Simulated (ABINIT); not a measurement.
# TiS (P-6m2) in ABINIT: notebook

The runs below take TiS through single point, with PBEsol+U, PBE+U.

Everything below comes from runs of ABINIT 10.8.3 (patched build). Logs are shortened: lines on timing, memory, paths and dates and some standing lists are left out, and cuts for length are marked. The log counts tension as positive stress, the text compression.

## 1. The structure

The structure is hexagonal, space group P-6m2 (No. 187). The conventional cell has a = 3.609 Å, b = 3.609 Å, c = 3.522 Å, α = 90.00°, β = 90.00°, γ = 120.00°. Around Ti (site symmetry -6m2) lie 6 S at 2.73 Å. Around S (site symmetry -6m2) lie 6 Ti at 2.73 Å.

The cell comes from a database or a generator and needn't be the stable form of this composition.

## 2. Single point, PBEsol+U, collinear spin, ferromagnetic start

File run.abi:

```
# Pseudopotentials
pp_dirpath "./"
pseudos "Ti.GGA_PBE-JTH.xml, S.GGA_PBE-JTH.xml"

# Structure
acell 6.8193748628 6.8193748542 6.6553719953
rprim
     1.0000000000     0.0000000000     0.0000000000
    -0.4999999992     0.8660254042     0.0000000000
     0.0000000000     0.0000000000     1.0000000000
ntypat 2
znucl 22 16
natom 2
typat 1 2
xred
     0.0000000000     0.0000000000     0.0000000000
     0.6666666667     0.3333333333     0.5000000000

# Plane-wave basis
ecut 20.0
pawecutdg 40.0
pawxcdev 0

# k points
kptopt 1
ngkpt 6 6 5
nshiftk 1
shiftk 0.0 0.0 0.0

# Exchange and correlation
ixc -116133

# Bands and occupations
nband 13
occopt 7
tsmear 0.05 eV

# Spin
nsppol 2
spinat
     0.0000000000     0.0000000000     2.0000000000
     0.0000000000     0.0000000000     0.0000000000

# DFT+U
usepawu 1
lpawu 2 -1
upawu 3.0 0.0 eV
jpawu 0.0 0.0 eV

# SCF cycle
nstep 100
tolvrs 1.0e-9

# Output
iomode 3
prtwf 0
prtden 0
prteig 0
prtebands 0
prtvol 2
```

Potentials or basis: JTH PAW PBE v2.0.

Command:

```sh
abinit run.abi > log 2>&1
```

run.abo:

```text
.Version 10.8.3 of ABINIT
 Symmetries : space group P-6 m 2 (#187); Bravais hP (primitive hexag.)
================================================================================
 Values of the parameters that define the memory need of the present run
     intxc =       0    ionmov =       0      iscf =      17    lmnmax =      18
     lnmax =       6     mgfft =      30  mpssoang =       3    mqgrid =    3001
     natom =       2  nloc_mem =       2    nspden =       2   nspinor =       1
    nsppol =       2      nsym =      12    n1xccc =       1    ntypat =       2
    occopt =       7   xclevel =       2
       mpw =        1160          nfft =       27000          nkpt =          21
 PAW method is used; the additional fine FFT grid is defined by:
   mgfftf=        40    nfftf =     64000
================================================================================
================================================================================

--------------------------------------------------------------------------------
------------- Echo of variables that govern the present computation ------------
--------------------------------------------------------------------------------
 -outvars: echo values of preprocessed input variables --------
            acell      6.8193748628E+00  6.8193748542E+00  6.6553719953E+00 Bohr
              amu      4.78800000E+01  3.20660000E+01
             ecut      2.00000000E+01 Hartree
              ixc     -116133
         kptrlatt        6    0    0      0    6    0      0    0    5
          kptrlen      3.32768600E+01
            lpawu           2      -1
            natom           2
            nband          13
            ngfft          30      30      30
          ngfftdg          40      40      40
             nkpt          21
           nspden           2
           nsppol           2
            nstep         100
             nsym          12
           ntypat           2
           occopt           7
        pawecutdg      4.00000000E+01 Hartree
         pawxcdev           0
           prtden           0
        prtebands           0
           prteig           0
           prtvol           2
            prtwf           0
            rprim      1.0000000000E+00  0.0000000000E+00  0.0000000000E+00
                      -4.9999999920E-01  8.6602540420E-01  0.0000000000E+00
                       0.0000000000E+00  0.0000000000E+00  1.0000000000E+00
          spgroup         187
           spinat      0.0000000000E+00  0.0000000000E+00  2.0000000000E+00
                       0.0000000000E+00  0.0000000000E+00  0.0000000000E+00
           tolvrs      1.00000000E-09
           tsmear      1.83746611E-03 Hartree
            typat      1  2
            upawu      1.10247967E-01  0.00000000E+00 Hartree
          usepawu           1
           useylm           1
           xangst      0.0000000000E+00  0.0000000000E+00  0.0000000000E+00
                       1.8043288855E+00  1.0417297659E+00  1.7609355938E+00
            xcart      0.0000000000E+00  0.0000000000E+00  0.0000000000E+00
                       3.4096874347E+00  1.9685839548E+00  3.3276859977E+00
             xred      0.0000000000E+00  0.0000000000E+00  0.0000000000E+00
                       6.6666666667E-01  3.3333333333E-01  5.0000000000E-01
            znucl       22.00000   16.00000

================================================================================

 chkinp: Checking input parameters for consistency.

================================================================================
== DATASET  1 ==================================================================

--- !DatasetInfo
iteration_state: {dtset: 1, }
dimensions: {natom: 2, nkpt: 21, mband: 13, nsppol: 2, nspinor: 1, nspden: 2, mpw: 1160, }
cutoff_energies: {ecut:  20.0, pawecutdg:  40.0, }
electrons: {nelect:   1.80000000E+01, charge:   0.00000000E+00, occopt:   7.00000000E+00, tsmear:   1.83746611E-03, }
meta: {optdriver: 0, ionmov: 0, optcell: 0, iscf: 17, paral_kgb: 0, }
...

 Real(R)+Recip(G) space primitive vectors, cartesian coordinates (Bohr,Bohr^-1):
 R(1)=  6.8193749  0.0000000  0.0000000  G(1)=  0.1466410  0.0846632  0.0000000
 R(2)= -3.4096874  5.9057519  0.0000000  G(2)=  0.0000000  0.1693265  0.0000000
 R(3)=  0.0000000  0.0000000  6.6553720  G(3)=  0.0000000  0.0000000  0.1502546
 Unit cell volume ucvol=  2.6803536E+02 bohr^3
 Angles (23,13,12)=  9.00000000E+01  9.00000000E+01  1.20000000E+02 degrees

 Coarse grid specifications (used for wave-functions):

 getcut: wavevector=  0.0000  0.0000  0.0000  ngfft=  30  30  30
         ecut(hartree)=     20.000   => boxcut(ratio)=   2.18685

[... 407 lines left out ...]
   0.24610    0.29209    0.30563    0.32658    0.33551
      occupation numbers for kpt#  21
   1.00000    1.00000    1.00000    1.00000    1.00000    1.00000    1.00000    1.00000
   1.00000    0.00000    0.00000    0.00000    0.00000
 Eigenvalues (hartree) for nkpt=  21  k points, SPIN DOWN:
 kpt#   1, nband= 13, wtk=  0.00556, kpt=  0.0000  0.0000  0.0000 (reduced coord)
  -1.89841   -1.02894   -1.02460   -1.02460   -0.27738    0.14612    0.14612    0.14946
   0.19505    0.29180    0.29180    0.29994    0.30937
      occupation numbers for kpt#   1
   1.00000    1.00000    1.00000    1.00000    1.00000    1.00000    1.00000    1.00000
   1.00000    0.00000    0.00000    0.00000    0.00000
 kpt#   2, nband= 13, wtk=  0.03333, kpt=  0.1667  0.0000  0.0000 (reduced coord)
  -1.89836   -1.02888   -1.02513   -1.02473   -0.26945    0.10513    0.14527    0.14535
   0.20367    0.28831    0.28910    0.30296    0.30499
      occupation numbers for kpt#   2
   1.00000    1.00000    1.00000    1.00000    1.00000    1.00000    1.00000    1.00000
   1.00000    0.00000    0.00000    0.00000    0.00000
 kpt#   3, nband= 13, wtk=  0.03333, kpt=  0.3333  0.0000  0.0000 (reduced coord)
  -1.89828   -1.02874   -1.02618   -1.02498   -0.25136    0.04630    0.13843    0.14309
   0.21033    0.28390    0.28435    0.30152    0.32389
      occupation numbers for kpt#   3
   1.00000    1.00000    1.00000    1.00000    1.00000    1.00000    1.00000    1.00000
[... 94 lines left out ...]
      occupation numbers for kpt#  19
   1.00000    1.00000    1.00000    1.00000    1.00000    1.00000    1.00000    1.00000
   1.00000    0.00000    0.00000    0.00000    0.00000
 kpt#  20, nband= 13, wtk=  0.13333, kpt=  0.3333  0.1667  0.4000 (reduced coord)
  -1.89812   -1.03038   -1.02619   -1.02518   -0.22714    0.05538    0.06544    0.10886
   0.23463    0.29410    0.30004    0.30740    0.34714
      occupation numbers for kpt#  20
   1.00000    1.00000    1.00000    1.00000    1.00000    1.00000    1.00000    1.00000
   1.00000    0.00000    0.00000    0.00000    0.00000
 kpt#  21, nband= 13, wtk=  0.02222, kpt=  0.3333  0.3333  0.4000 (reduced coord)
  -1.89810   -1.03033   -1.02592   -1.02576   -0.22370    0.06234    0.06627    0.08657
   0.24610    0.29209    0.30563    0.32659    0.33551
      occupation numbers for kpt#  21
   1.00000    1.00000    1.00000    1.00000    1.00000    1.00000    1.00000    1.00000
   1.00000    0.00000    0.00000    0.00000    0.00000
 Total charge density [el/Bohr^3]
)     Maximum=    1.4225E+00  at reduced coord.    0.0000    0.0000    0.0000
)Next maximum=    1.4059E+00  at reduced coord.    0.0000    0.0000    0.9750
)     Minimum=   -2.1334E-01  at reduced coord.    0.6750    0.3250    0.5000
)Next minimum=   -2.1334E-01  at reduced coord.    0.6750    0.3500    0.5000
   Integrated=    1.8000E+01
 Spin up density      [el/Bohr^3]
)     Maximum=    7.1123E-01  at reduced coord.    0.0000    0.0000    0.0000
)Next maximum=    7.0294E-01  at reduced coord.    0.0000    0.0000    0.9750
)     Minimum=   -1.0667E-01  at reduced coord.    0.6750    0.3250    0.5000
)Next minimum=   -1.0667E-01  at reduced coord.    0.6750    0.3500    0.5000
   Integrated=    9.0000E+00
 Spin down density    [el/Bohr^3]
)     Maximum=    7.1123E-01  at reduced coord.    0.0000    0.0000    0.0000
)Next maximum=    7.0294E-01  at reduced coord.    0.0000    0.0000    0.9750
)     Minimum=   -1.0667E-01  at reduced coord.    0.6750    0.3250    0.5000
)Next minimum=   -1.0667E-01  at reduced coord.    0.6750    0.3500    0.5000
   Integrated=    9.0000E+00
 Magnetization (spin up - spin down) [el/Bohr^3]
)     Maximum=    3.1718E-07  at reduced coord.    0.9500    0.8750    0.0000
)Next maximum=    3.1718E-07  at reduced coord.    0.9250    0.8750    0.0000
)     Minimum=   -5.2911E-07  at reduced coord.    0.0000    0.0000    0.1500
)Next minimum=   -5.2911E-07  at reduced coord.    0.0000    0.0000    0.8500
   Integrated=    1.0110E-07
 Relative magnetization (=zeta, between -1 and 1)
)     Maximum=    3.6545E-06  at reduced coord.    0.7250    0.4250    0.5250
)Next maximum=    3.6545E-06  at reduced coord.    0.7000    0.4250    0.5250
)     Minimum=   -2.1026E-05  at reduced coord.    0.6750    0.3000    0.4250
)Next minimum=   -2.1026E-05  at reduced coord.    0.6750    0.3750    0.4250

--- !EnergyTerms
iteration_state     : {dtset: 1, }
comment             : Components of total free energy in Hartree
kinetic             :  1.18834257658660E+01
hartree             :  1.51789090123438E+01
xc                  : -6.76091456388460E+00
Ewald energy        : -4.78383407665703E+01
psp_core            :  1.92939643277199E+00
local_psp           : -4.51986756248337E+01
PAW spherical_terms :  1.90635638774563E+00
internal            : -6.88998433565612E+01
'-kT*entropy'       : -3.45651956523559E-07
total_energy        : -6.88998437022131E+01
total_energy_eV     : -1.87486025926864E+03
...

--- !EnergyTermsDC
iteration_state     : {dtset: 1, }
comment             : '"Double-counting" decomposition of free energy'
band_energy         : -9.41893030944743E+00
Ewald energy        : -4.78383407665703E+01
psp_core            :  1.92939643277199E+00
xc_dc               : -1.46916213893924E+01
PAW spherical_terms :  1.11965347056549E+00
internal            : -6.88998425620727E+01
'-kT*entropy'       : -3.45651956523559E-07
total_energy_dc     : -6.88998429077247E+01
total_energy_dc_eV  : -1.87486023764951E+03
...

--- !EnergyTermsWithPAWCore
iteration_state     : {dtset: 1, }
comment             : 'Components of total free energy, including PAW core contributions'
Total energy        : -1.25143207169628E+03
Total energy DC     : -1.25143207090179E+03
Total energy (eV)   : -3.40532014635355E+04
Total energy DC (eV): -3.40532014419164E+04
...

 Cartesian components of stress tensor (hartree/bohr^3)
  sigma(1 1)=  7.53199675E-04  sigma(3 2)=  0.00000000E+00
  sigma(2 2)=  7.53199687E-04  sigma(3 1)=  0.00000000E+00
  sigma(3 3)=  8.93849046E-04  sigma(2 1)= -1.31347812E-11

-Cartesian components of stress tensor (GPa)         [Pressure= -2.3539E+01 GPa]
- sigma(1 1)=  2.21598995E+01  sigma(3 2)=  0.00000000E+00
- sigma(2 2)=  2.21598999E+01  sigma(3 1)=  0.00000000E+00
- sigma(3 3)=  2.62979469E+01  sigma(2 1)= -3.86438604E-07

== END DATASET(S) ==============================================================
================================================================================

 -outvars: echo values of variables after computation  --------
            acell      6.8193748628E+00  6.8193748542E+00  6.6553719953E+00 Bohr
           etotal     -6.8899842908E+01
            fcart     -9.4764529969E-27  5.4712327087E-27 -0.0000000000E+00
                       9.4764529969E-27 -5.4712327087E-27 -0.0000000000E+00
            rprim      1.0000000000E+00  0.0000000000E+00  0.0000000000E+00
                      -4.9999999920E-01  8.6602540420E-01  0.0000000000E+00
                       0.0000000000E+00  0.0000000000E+00  1.0000000000E+00
           strten      7.5319967459E-04  7.5319968701E-04  8.9384904581E-04
                       0.0000000000E+00  0.0000000000E+00 -1.3134781189E-11
           xangst      0.0000000000E+00  0.0000000000E+00  0.0000000000E+00
                       1.8043288855E+00  1.0417297659E+00  1.7609355938E+00
             xred      0.0000000000E+00  0.0000000000E+00  0.0000000000E+00
                       6.6666666667E-01  3.3333333333E-01  5.0000000000E-01
 Calculation completed.
```

Wall time 54 s (1 thread of Arm Neoverse V1, shared host); peak memory 0.14 GiB.

Results:

```yaml
Free_energy: -1874.8602 eV
Pressure: -23.5 GPa
Net_moment: 0.00 μB per cell
Valence_electrons_inside_the_program's_atomic_spheres: Ti 9.85; S 3.52
```

Stress tensor (GPa, compression positive):
```
-22.16   0.00   0.00
  0.00 -22.16   0.00
  0.00   0.00 -26.30
```

Eigenvalues of the final occupation matrices:
```tsv
site	spin	trace	eigenvalues
atom 1	1	0.81	0.09 0.09 0.19 0.19 0.24
atom 1	2	0.81	0.09 0.09 0.19 0.19 0.24
```

Caveat: the PAW data sets were made with another functional, which shifts forces and pressure a little. The state reached can hang on the start; a lower one may exist.

## 3. Single point, PBE+U, collinear spin, antiferromagnetic start (cell doubled along its third vector)

File run.abi:

```
# Pseudopotentials
pp_dirpath "./"
pseudos "Ti.GGA_PBE-JTH.xml, S.GGA_PBE-JTH.xml"

# Structure
acell 3*1.0 Angstrom
rprim
     3.6086577700     0.0000000000     0.0000000000
    -1.8043288800     3.1251893000     0.0000000000
     0.0000000000     0.0000000000     7.0437423800
ntypat 2
znucl 22 16
natom 4
typat 1 1 2 2
xred
     0.0000000000     0.0000000000     0.0000000000
     0.0000000000     0.0000000000     0.5000000000
     0.6666666667     0.3333333333     0.2500000000
     0.6666666667     0.3333333333     0.7500000000

# Plane-wave basis
ecut 20.0
pawecutdg 40.0
pawxcdev 0

# k points
kptopt 1
ngkpt 6 6 3
nshiftk 1
shiftk 0.0 0.0 0.0

# Exchange and correlation
ixc 11

# Bands and occupations
nband 22
occopt 7
tsmear 0.00183747

# Spin
nsppol 2
spinat
     0.0000000000     0.0000000000     2.0000000000
     0.0000000000     0.0000000000    -2.0000000000
     0.0000000000     0.0000000000     0.0000000000
     0.0000000000     0.0000000000     0.0000000000

# DFT+U
usepawu 1
lpawu 2 -1
upawu 3.0 0.0 eV
jpawu 0.0 0.0 eV

# SCF cycle
nstep 100
tolvrs 1.0e-9

# Output
iomode 3
prtwf 0
prtden 0
prteig 0
prtebands 0
```

Potentials or basis: JTH PAW PBE v2.0.

Command:

```sh
abinit run.abi > log 2>&1
```

Wall time 2.2 min (1 thread of Arm Neoverse V1, shared host); peak memory 0.19 GiB.

Results (log left out):

- Free energy: -3753.9278 eV
- Pressure: -11.1 GPa
- Band gap on the k mesh: none (metal or under the smearing width)
- Net moment: 0.00 μB per cell
- Site moments: Ti +1.24, -1.24; S +0.00 μB
- Valence electrons inside the program's atomic spheres: Ti 9.93; S 3.57

Stress tensor (GPa, compression positive):
```
 -9.80   0.00   0.00
  0.00  -9.80   0.00
  0.00   0.00 -13.76
```

Levels at points of the mesh, in eV from the Fermi level:
Spin up:
```csv
k point,band 14,band 15,band 16,band 17,band 18,band 19,band 20,band 21,band 22
"(0.00, 0.00, 0.00)",-2.84,-2.37,-2.37,-2.20,-0.07,-0.07,1.07,1.42,1.42
"(0.50, 0.00, 0.00)",-3.47,-3.13,-3.03,-1.88,-0.39,0.39,0.69,1.29,1.88
```
Spin down:
```csv
k point,band 14,band 15,band 16,band 17,band 18,band 19,band 20,band 21,band 22
"(0.00, 0.00, 0.00)",-2.84,-2.37,-2.37,-2.20,-0.07,-0.07,1.07,1.42,1.42
"(0.50, 0.00, 0.00)",-3.47,-3.13,-3.03,-1.88,-0.39,0.39,0.69,1.29,1.95
```

Eigenvalues of the final occupation matrices:
```
  site  spin  trace               eigenvalues
atom 1     1   1.48  0.08 0.08 0.29 0.29 0.73
atom 1     2   0.26  0.03 0.05 0.05 0.07 0.07
atom 2     1   0.26  0.03 0.05 0.05 0.07 0.07
atom 2     2   1.48  0.08 0.08 0.29 0.29 0.73
```
